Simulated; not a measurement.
Method: DFT PBE, scalar-relativistic, plane waves, PAW. Cutoff 420 eV, Γ-centred meshes of about 0.25 Å⁻¹ or finer for metals and 0.3 Å⁻¹ for insulators (2π included), Gaussian smearing. No spin polarisation.

A search over trial structures of LuAg3Te3 gave this relaxed cell.

```cif
data_structure
_symmetry_space_group_name_H-M 'P 1'
_symmetry_Int_Tables_number 1
_cell_length_a 8.4336
_cell_length_b 8.4336
_cell_length_c 8.4336
_cell_angle_alpha 142.208
_cell_angle_beta 142.208
_cell_angle_gamma 54.515
_cell_volume 223.70
loop_
_atom_site_label
_atom_site_type_symbol
_atom_site_fract_x
_atom_site_fract_y
_atom_site_fract_z
_atom_site_occupancy
Lu1 Lu 0.90144 0.90144 0.00000 1
Ag1 Ag 0.51930 0.01930 0.50000 1
Ag2 Ag 0.01930 0.51930 0.50000 1
Ag3 Ag 0.40629 0.40629 0.00000 1
Te1 Te 0.09662 0.09662 0.00000 1
Te2 Te 0.32937 0.82937 0.50000 1
Te3 Te 0.82937 0.32937 0.50000 1
```

Question: Does it survive phonon and random-displacement tests?

Answer: As far as tested, yes. The phonons at Γ show no imaginary mode. (Phonon run: 8×8×8 k mesh, Gaussian smearing of 0.10 eV.) After random moves of the atoms it relaxes back. Other q points weren't tested. The optical modes at Γ run from 15 to 158 cm⁻¹. Lu is surrounded by 5 Te at 2.93–2.94 Å and 4 Ag at 3.25 Å; Ag on a site of symmetry 2mm has 3 Te at 2.85–2.97 Å, 2 Ag at 3.21 Å and 2 Lu at 3.25 Å; Ag on a site of symmetry 4mm is surrounded by 4 Te at 2.96 Å and 4 Ag at 3.21 Å; Te on a site of symmetry 4mm is surrounded by 1 Lu at 2.93 Å and 4 Ag at 2.97 Å; 1 more site not described.

Weakly bound directions are ill-defined at this level, which has no dispersion term. These runs have no spin–orbit coupling, which can matter for Te. Phonons of metals hang on the k mesh and the smearing.

Wall times, where recorded: PBE cell relaxation (7 atoms), 76 s on 4 threads; PBE phonon run, 28 min on 3 threads. They ran on Arm Neoverse V1. Launch command of the longer: `dft run input.yaml --threads 3 --pin off --max-ram 7680MiB --backend cpu --events-out ev --progress --plain --runs-dir out`. Each time covers all that its run computed. The hosts were shared, so the times are rough. The program was a development build.
